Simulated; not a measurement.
All numbers below come from DFT PBE, scalar-relativistic, plane waves, PAW. All cells share a 420 eV cutoff and Γ-centred k meshes spaced at most about 0.3 Å⁻¹ (about 0.25 or finer for metals, 2π included). No spin polarisation in the final relaxations.

All energies are static (0 K, no zero-point motion). All come from trial cells, and lower structures may exist.

Task: These unrelaxed guesses for Hf₃SnS₈ are each relaxed within their symmetry. Order them by the energy at which they end, lowest first.
A.

```
CELL_PARAMETERS angstrom
3.65344 2.10932 5.96605
-3.65344 2.10932 5.96605
0.00000 -4.21863 5.96605
ATOMIC_POSITIONS crystal
Hf 0.50000 0.50000 0.00000
Hf 0.50000 0.00000 0.50000
Hf 0.00000 0.50000 0.50000
Sn 0.50000 0.50000 0.50000
S 0.74701 0.74701 0.25896
S 0.74701 0.74701 0.74701
S 0.74701 0.25896 0.74701
S 0.25896 0.74701 0.74701
S 0.25299 0.25299 0.74104
S 0.25299 0.25299 0.25299
S 0.25299 0.74104 0.25299
S 0.74104 0.25299 0.25299
```

B.

```
CELL_PARAMETERS angstrom
3.62021 0.00000 0.00000
-1.81010 3.13519 0.00000
0.00000 0.00000 24.30437
ATOMIC_POSITIONS crystal
Hf 0.33333 0.66667 0.31251
Hf 0.33333 0.66667 0.81251
Hf 0.66667 0.33333 0.06251
Sn 0.66667 0.33333 0.56251
S 0.66667 0.33333 0.37170
S 0.66667 0.33333 0.87170
S 0.33333 0.66667 0.12170
S 0.33333 0.66667 0.62170
S 0.00000 0.00000 0.00329
S 0.00000 0.00000 0.50329
S 0.00000 0.00000 0.25329
S 0.00000 0.00000 0.75329
```

Result: B (ends in P3m1, 0 meV/atom), A (ends in R-3m, 56 meV/atom).

Weakly bound directions are ill-defined at this level, which has no dispersion term (P3m1), and this can change margins and order among such cells. Spin–orbit coupling, which can matter for Hf, is left out. Cells relaxed within their symmetry can be saddle points. Some structure types and database cells were kept out of the candidates from the start, so a known form may be missing.

Time and hardware: of two of the runs behind this (PBE cell relaxation; inputs of 12 atoms), the shorter took 9.6 min of wall time and the longer 12 min, on one thread of Intel Xeon at 2.5 GHz (Skylake/Cascade Lake). Launch command: `dft run input.yaml --threads 1 --pin off --max-ram 2560MiB --backend cpu --events-out ev --progress --plain --runs-dir out`. The hosts were shared, so the times are rough. The program was a development build.
